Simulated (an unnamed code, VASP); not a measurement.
## One calculation of Hf, two programs

POSCAR

```
Hf
1.0
    2.9706829920     -1.9633942036      0.0000000000
    2.9706829920      1.9633942036      0.0000000000
    0.0000000000      0.0000000000      8.0091742694
Hf
4
Direct
    0.8500000000      0.1500000000      0.1170000000
    0.6500000000      0.3500000000      0.6170000000
    0.1500000000      0.8500000000      0.8830000000
    0.3500000000      0.6500000000      0.3830000000
```

Contents of INCAR.step1:

```
SYSTEM = Hf
PREC = Accurate
ENCUT = 600
ISMEAR = 0
SIGMA = 0.1
LREAL = .FALSE.
LASPH = .TRUE.
NELM = 60
GGA = PE
ALGO = Normal
EDIFF = 1E-4
LWAVE = .TRUE.
LCHARG = .FALSE.
```

Contents of INCAR.step2:

```
SYSTEM = Hf
PREC = Accurate
ENCUT = 600
EDIFF = 1E-6
ISMEAR = 0
SIGMA = 0.1
LREAL = .FALSE.
LASPH = .TRUE.
NELM = 60
ALGO = Normal
ISIF = 3
LWAVE = .FALSE.
LCHARG = .FALSE.
METAGGA = R2SCAN
LMIXTAU = .TRUE.
IBRION = 2
NSW = 90
EDIFFG = -0.04
ISTART = 1
```

The input KPOINTS:

```
regular mesh
0
G
  6 6 2
  0 0 0
```

Input for the unnamed code:

```yaml
crystal:
  lattice:
    - [2.970682992, -1.9633942036, 0.0]
    - [2.970682992, 1.9633942036, 0.0]
    - [0.0, 0.0, 8.0091742694]
  atoms:
    - { symbol: Hf, position: [0.85, 0.15, 0.117] }
    - { symbol: Hf, position: [0.65, 0.35, 0.617] }
    - { symbol: Hf, position: [0.15, 0.85, 0.883] }
    - { symbol: Hf, position: [0.35, 0.65, 0.383] }
basis:
  ecutwfc: 500
kpoints:
  mp_grid: { grid: [6, 6, 2] }
hamiltonian:
  xc: r2scan
scf:
  occupations: { method: gaussian, width: 0.1 }
  lower_state_search: "off"
output:
  forces: true
  stress: true
  eigenvalues: true
relax:
  adjacent_minimum: "off"
  f_tol: 0.04
  max_steps: 70
  cell: { stress_tol: 0.4 }
```

Alike in both runs: task relaxation of cell and atoms; functional r2SCAN; k mesh 6 × 6 × 2; occupations gaussian, width 0.1 eV; no spin polarisation.

|  | VASP | unnamed code |
| --- | --- | --- |
| version | VASP 6.6.1 | unnamed code |
| potentials or method | VASP PAW PBE potentials, release 64 (Hf_pv) | scalar-relativistic, plane waves, PAW |
| plane-wave cutoff (eV) | 600 | 500 |
| valence electrons in the cell | 40 | 104 |

|  | VASP | unnamed code | unnamed code less VASP |
| --- | --- | --- | --- |
| gap on the k mesh at the Fermi level, each at its own relaxed structure (eV) | none | none | - |
| relaxed volume (Å³/atom) | 22.37 | 22.51 | +0.143 |
| relaxed cell length with the largest relative difference (Å) | 3.136 | 3.144 | +0.0078 |
| energy change over the relaxation (meV/atom) | -1305 | -1306 | -0.9 |

A gap of «none» marks a metal or a gap that the smearing closes. The two sets of potentials don't hold the same shells in valence.

Caveats: the k mesh is coarse (spacing up to 0.39 Å⁻¹), so the values aren't converged; the PAW data sets were made with another functional, which shifts forces and pressure a little (VASP). The runs have no spin-orbit coupling, so splittings on Hf are missing.
